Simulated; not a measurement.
Theory: DFT PBE, scalar-relativistic, plane waves, PAW. All cells share a 420 eV cutoff and Γ-centred k meshes spaced at most about 0.3 Å⁻¹ (about 0.25 or finer for metals, 2π included). Spin is collinear.

These are static total energies at zero pressure.

Two forms of Eu2BeAs2 were relaxed alike.

A. (opposed moments near 6.8 μB on the magnetic atoms; signs in the order of the file + 0 − 0 0)

```yaml
crystal:
  lattice:
    - [4.65117, 0.00000, 0.00000]
    - [-2.32559, 4.02803, 0.00000]
    - [0.00000, 0.00000, 9.35872]
  atoms:
    - { symbol: Eu, position: [0.00000, 0.00000, 0.18264] }
    - { symbol: Be, position: [0.00000, 0.00000, 0.50000] }
    - { symbol: Eu, position: [0.00000, 0.00000, 0.81736] }
    - { symbol: As, position: [0.33333, 0.66667, 0.00000] }
    - { symbol: As, position: [0.66667, 0.33333, 0.00000] }
```

B. (parallel moments up to 6.6 μB)

```yaml
crystal:
  lattice:
    - [4.95358, 0.00000, 0.00000]
    - [-2.47679, 4.28992, 0.00000]
    - [0.00000, 0.00000, 6.07505]
  atoms:
    - { symbol: Eu, position: [0.33333, 0.66667, 0.25809] }
    - { symbol: Eu, position: [0.66667, 0.33333, 0.74191] }
    - { symbol: Be, position: [0.00000, 0.00000, 0.00000] }
    - { symbol: As, position: [0.33333, 0.66667, 0.76978] }
    - { symbol: As, position: [0.66667, 0.33333, 0.23022] }
```

Question: Which is lower in energy, and by how much?

Answer: B is lower, by 0.64 eV/atom. A has space group P6/mmm (No. 191), 35.1 Å³/atom and no gap on its mesh; B has space group P-3m1 (No. 164), 25.8 Å³/atom and no gap. Counting As atoms around Be and Eu (those within 1.25 times the shortest such distance or 1.15 times the sum of covalent radii; the shortest distance is added where it is long for a bond), A has Eu 6, Be 12 from 5.4 Å and B has Eu 5, Be 6 from 3.2 Å. Their magnetic states differ too, which can make part of the margin. The denser one is the lower, and pressure would at first widen the difference. Both come from invented guesses. The lowest form computed isn't among them: it has space group P4/mmm (No. 123), 26.6 Å³/atom and lies 28 meV/atom below the best shown.

The 4f shell of Eu is treated without a Hubbard U, which places its levels poorly. The magnetic state reached may not be the lowest. Cells relaxed within their symmetry can be saddle points. Some structure types and database cells were kept out of the candidates from the start, so a known form may be missing.
